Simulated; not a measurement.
**Guessed and relaxed cells of Cu4Ru**

This trial cell of Cu4Ru was written down by chemical analogy (P-3m1, No. 164). Its size is a guess.

start.cif

```cif
data_structure
_symmetry_space_group_name_H-M 'P-3m1'
_symmetry_Int_Tables_number 164
_cell_length_a 2.5910
_cell_length_b 2.5910
_cell_length_c 31.7300
_cell_angle_alpha 90.000
_cell_angle_beta 90.000
_cell_angle_gamma 120.000
_cell_volume 184.47
loop_
_atom_site_label
_atom_site_type_symbol
_atom_site_symmetry_multiplicity
_atom_site_Wyckoff_symbol
_atom_site_fract_x
_atom_site_fract_y
_atom_site_fract_z
_atom_site_occupancy
Cu1 Cu 2 d 0.33333 0.66667 0.26667 1
Cu2 Cu 2 d 0.66667 0.33333 0.33333 1
Cu3 Cu 2 d 0.66667 0.33333 0.13333 1
Cu4 Cu 2 d 0.33333 0.66667 0.46667 1
Cu5 Cu 2 c 0.00000 0.00000 0.80000 1
Cu6 Cu 2 c 0.00000 0.00000 0.60000 1
Ru1 Ru 2 d 0.33333 0.66667 0.06667 1
Ru2 Ru 1 a 0.00000 0.00000 0.00000 1
```

The calculation used an electronic-structure code, DFT PBE, scalar-relativistic, plane waves, PAW. Cutoff 420 eV, Gaussian smearing, Γ-centred meshes. Cell and atoms relax first on a coarse mesh, the cell is then made exact in the group found at 0.06 to 0.08 Å, and last on a converged mesh; the steps can't lower the symmetry of their start. No spin polarisation.

end.cif

```cif
data_structure
_symmetry_space_group_name_H-M 'P-3m1'
_symmetry_Int_Tables_number 164
_cell_length_a 2.6310
_cell_length_b 2.6310
_cell_length_c 31.3474
_cell_angle_alpha 90.000
_cell_angle_beta 90.000
_cell_angle_gamma 120.000
_cell_volume 187.92
loop_
_atom_site_label
_atom_site_type_symbol
_atom_site_symmetry_multiplicity
_atom_site_Wyckoff_symbol
_atom_site_fract_x
_atom_site_fract_y
_atom_site_fract_z
_atom_site_occupancy
Cu1 Cu 2 d 0.33333 0.66667 0.27103 1
Cu2 Cu 2 d 0.66667 0.33333 0.33645 1
Cu3 Cu 2 d 0.66667 0.33333 0.13994 1
Cu4 Cu 2 d 0.33333 0.66667 0.46728 1
Cu5 Cu 2 c 0.00000 0.00000 0.79452 1
Cu6 Cu 2 c 0.00000 0.00000 0.59816 1
Ru1 Ru 2 d 0.33333 0.66667 0.06919 1
Ru2 Ru 1 a 0.00000 0.00000 0.00000 1
```

The symmetry stays P-3m1 (No. 164). The volume per atom grows by 1.9 %, from 12.3 to 12.5 Å³. The shortest distance goes from 2.59 Å (Cu–Ru, Cu–Cu and Ru–Ru) to 2.55 Å (Cu–Cu).

- Volume per atom: 12.53 Å³
- Density: 9.42 g/cm³
- Energy over the elements: +0.06 eV/atom
- Gap on the 12×12×1 mesh of the 15-atom cell: 0 eV (a metal)

Formation energies are uncorrected and refer to the elements' standard structures at the same level. It can't be a ground state, since the elements alone are lower.

The last run used Gaussian smearing of 0.10 eV. A structure relaxed within its symmetry needn't be a true minimum.

Wall-clock times with 15 atoms in the input, where recorded: PBE single point, 66 s; PBE cell relaxation (2 runs), 87 s to 4.8 min each. They ran on one thread of Arm Neoverse V2. Launch command: `dft run input.yaml --threads 1 --pin off --max-ram 2560MiB --backend cpu --events-out ev --progress --plain --runs-dir out`. This isn't a like-for-like benchmark. The hosts were shared, and the program was a development build.
